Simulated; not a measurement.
Input and command of a calculation (plane waves; scalar-relativistic PAW potentials unless the input names others):

```yaml
crystal:
  lattice:
    - [0.0, 2.1523973681, 2.1523973681]
    - [2.1523973681, 0.0, 2.1523973681]
    - [2.1523973681, 2.1523973681, 0.0]
  atoms:
    - { symbol: Be, position: [0.0, 0.0, 0.0] }
    - { symbol: Ni, position: [0.5, 0.5, 0.5] }
basis:
  ecutwfc: 420
kpoints:
  mp_grid: { grid: [22, 22, 22] }
hamiltonian:
  xc: pbe
  hubbard: { sites: [{ species: Ni, l: f, u_eff: 4.0 }] }
scf:
  occupations: { method: gaussian, width: 0.1 }
  max_iter: 50
output:
  forces: true
  eigenvalues: true
  stress: true
```

```bash
dft run input.yaml --threads 1 --pin off --max-ram 2560MiB --backend cpu --events-out ev --progress --plain --runs-dir out
```

Will this input run?

The program refuses it, because of a U on a shell that isn't there (hamiltonian.hubbard: not typed → {"sites": [{"species": "Ni", "l": "f", "u_eff": 4.0}]}). Without that key it is accepted.

Abridged log:
```
Error: inconsistent input (hamiltonian.hubbard.sites[].l, hamiltonian.hubbard.sites[].shell): the file of Ni doesn't list 4f, and it can't be added: PBE doesn't bind the shell 4f of the free atom, whose level lies at +1.11 eV. Type an atom or ion with it (hamiltonian.pseudopotentials.projection_atoms), take another file or name another shell
```